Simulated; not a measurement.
## What DFT gives for CaO

```xyz
32
Lattice="-4.8373 4.8373 4.8373 4.8373 -4.8373 4.8373 4.8373 4.8373 -4.8373" Properties=species:S:1:pos:R:3 pbc="T T T"
Ca    0.0000    0.0000    9.5897
Ca    0.0000    7.1710    2.4186
Ca    4.8373    0.0000    0.0000
Ca    4.8373   -2.4186    2.4186
Ca    7.1710    0.0000    2.4186
Ca    2.4186    2.4186    0.0000
Ca    2.5035    0.0000    2.4186
Ca    2.4186   -2.4186    4.8373
Ca    0.0000    4.8373    0.0000
Ca    0.0000    2.5035    2.4186
Ca    0.0000    0.0000    4.9221
Ca    4.8373    2.4186    2.4186
Ca   -2.4186    4.8373    2.4186
Ca   -2.4186    2.4186    4.8373
Ca    2.4186    4.8373    2.4186
Ca    2.4186    2.4186    4.8373
O     2.4186    2.4186    2.4186
O     2.4186    0.0000    4.8373
O    -2.4186    2.4186    2.4186
O     2.4186    4.8373    0.0000
O     0.0000    2.4186    4.8373
O     0.0000    0.0000    7.2559
O     0.0000    7.2559    0.0000
O     0.0000    4.8373    2.4186
O     2.4186   -2.4186    2.4186
O     7.2559    0.0000    0.0000
O     2.4186    2.4186   -2.4186
O     2.4186    0.0000    0.0000
O     4.8373    2.4186    0.0000
O     4.8373    0.0000    2.4186
O     0.0000    2.4186    0.0000
O     0.0000    0.0000    2.4186
```

Method: PBEsol, with U_eff = 8.89 eV on O p (all-electron-ortho-atomic projectors), collinear spin; PAW, plane waves to 420 eV, 3×3×3 (shifted by 0.5, 0.5, 0.5 steps) mesh, fermi-dirac occupations (width 0.1 eV), atoms fixed. The cell carries a charge of +1 e on a uniform background.

Magnetic state (reached from a saved solution, and it need not be the lowest): O32 up.

(1) Which orbitals make up the band edges?

(2) Where is the largest force?

(3) Which element gives electrons and which takes them?

(4) What is the band gap?

Origin: a cell with a point defect, so it need not be a known compound. Caveats: the state breaks the symmetry of the cell; an odd or shifted mesh can miss the band edges, so this level's true gap may be smaller; charged cell with a uniform background.

Results:

(1) Within 0.7 eV of the edges, the states project mainly on O p (95 %) below the gap and on O p (82 %) above it.

(2) The largest is on Ca5 (and as large on other atoms): 0.71 eV/Å, components (-0.68, -0.17, 0.00). It makes 14° with the line to a nearest neighbour, O30 at 2.33 Å, pointing towards it.

(3) Bader charges in e: Ca +1.59, O -1.57 to -0.85. In the mean Ca gives up most and O takes most.

(4) The gap on the k mesh is 4.06 eV; the mesh may miss the band edges, so the true gap of this level can be smaller.

The run behind this (32 atoms in its input) took 2 min of wall time on 4 threads (processor not recorded). The program was a development build.
